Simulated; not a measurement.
The calculation used DFT PBE, scalar-relativistic, plane waves, PAW. Cutoff 420 eV, Γ-centred meshes of about 0.25 Å⁻¹ or finer for metals and 0.3 Å⁻¹ for insulators (2π included), Gaussian smearing. No spin polarisation.

A search over trial structures of Zr₄Si₃ gave this relaxed cell.

Space group I-43d (No. 220). a = 8.123 Å, b = 8.123 Å, c = 8.123 Å, α = 90.00°, β = 90.00°, γ = 90.00°
```csv
atom,site,symmetry,x,y,z
Zr,16c,.3.,0.1820,0.6820,0.8180
Si,12a,-4..,0.0000,0.2500,0.3750
```

Task: Is it a true minimum?

Result: As far as tested, yes. The phonons at Γ show no imaginary mode. (Phonon run: 6×6×6 k mesh, Gaussian smearing of 0.10 eV.) After random moves of the atoms it relaxes back. Other q points weren't tested. The optical modes at Γ run from 118 to 362 cm⁻¹. Around Zr lie 3 Si at 2.68 Å, 3 Si at 2.95 Å and 3 Zr at 3.16 Å; around Si lie 4 Zr at 2.68 Å and 4 Zr at 2.95 Å.

Phonons of metals hang on the k mesh and the smearing.

Wall times, where recorded: PBE cell relaxation (14 atoms), 93 s on one thread; PBE phonon run, 9.8 min on 3 threads. They ran on Intel Xeon Platinum 8488C (Sapphire Rapids). Each time covers all that its run computed. The hosts were shared, so the times are rough. The program was a development build.
